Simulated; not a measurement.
# Vacancy on the Th site of Th₃Ga₂ in the U3Si2-type structure

The computed numbers are results of PBEsol, scalar-relativistic (no spin polarisation) in a plane-wave PAW code at 420 eV, Γ-centred 2×2×2 mesh, 0.05 eV Gaussian smearing; PAW files: the program's generated set soft_2.

The start was a prototype's sites filled with these elements; the Crystallography Open Database holds the compound in this structure.

One Th atom is removed from a 1×1×2 supercell (20 sites) at the volume of the relaxed crystal; the cell stays neutral and its atoms are relaxed. The perfect supercell:

```
CELL_PARAMETERS angstrom
7.84930 0.00000 0.00000
0.00000 7.84930 0.00000
0.00000 0.00000 8.40610
ATOMIC_POSITIONS crystal
Th 0.00000 0.00000 0.00000
Th 0.50000 0.50000 0.00000
Th 0.17628 0.67628 0.25000
Th 0.67628 0.82372 0.25000
Th 0.32372 0.17628 0.25000
Th 0.82372 0.32372 0.25000
Ga 0.38230 0.88230 0.00000
Ga 0.88230 0.61770 0.00000
Ga 0.11770 0.38230 0.00000
Ga 0.61770 0.11770 0.00000
Th 0.00000 0.00000 0.50000
Th 0.50000 0.50000 0.50000
Th 0.17628 0.67628 0.75000
Th 0.67628 0.82372 0.75000
Th 0.32372 0.17628 0.75000
Th 0.82372 0.32372 0.75000
Ga 0.38230 0.88230 0.50000
Ga 0.88230 0.61770 0.50000
Ga 0.11770 0.38230 0.50000
Ga 0.61770 0.11770 0.50000
```

What does it cost to form the vacancy, with the atom put into elemental Th in its standard state?

2.47 eV. So small a cell and so coarse a mesh can leave errors of tenths of an eV, and no corrections are included. The vacancy's nearest images are 7.8 Å away.

The relaxed cell with the vacancy (pressure -0.7 GPa against 0.1 GPa without it; gap zero (metallic) against zero (metallic)):

```
CELL_PARAMETERS angstrom
7.84930 0.00000 0.00000
0.00000 7.84930 0.00000
0.00000 0.00000 8.40610
ATOMIC_POSITIONS crystal
Th 0.01963 0.00944 0.03543
Th 0.49056 0.48037 0.03543
Th 0.16275 0.67336 0.25000
Th 0.67125 0.82875 0.25000
Th 0.82664 0.33725 0.25000
Ga 0.38855 0.87190 0.99645
Ga 0.87174 0.62826 0.99654
Ga 0.11208 0.38792 0.99248
Ga 0.62810 0.11145 0.99645
Th 0.01963 0.00944 0.46457
Th 0.49056 0.48037 0.46457
Th 0.17336 0.68623 0.75000
Th 0.67890 0.82110 0.75000
Th 0.32829 0.17171 0.75000
Th 0.81377 0.32664 0.75000
Ga 0.38855 0.87190 0.50355
Ga 0.87174 0.62826 0.50346
Ga 0.11208 0.38792 0.50752
Ga 0.62810 0.11145 0.50355
```

A hop into the vacancy was tried too, but its band gave no sound barrier (unconverged, held by symmetry or too near the vacancy's images), so it is left out.

For elements this heavy, spin–orbit coupling would shift levels and gaps; it isn't included here. The k-mesh is coarse, so small energy differences aren't converged.

Timing: 3 timed runs behind this (inputs of 19 to 20 atoms) needed 3.6 to 93 s of wall time each, on 8 threads of Intel Xeon 6975P-C (Granite Rapids). Of these: PBEsol single point (20 atoms), 3.6 s; PBEsol relaxation (19 atoms), 28 s. Launch command: `dft run input.yaml --threads 8 --pin off --max-ram 12288MiB --backend cpu --events-out ev --progress --plain --runs-dir out`. The times give a sense of scale, and aren't a controlled comparison. The hosts were shared, so the times are rough. The program was a development build.
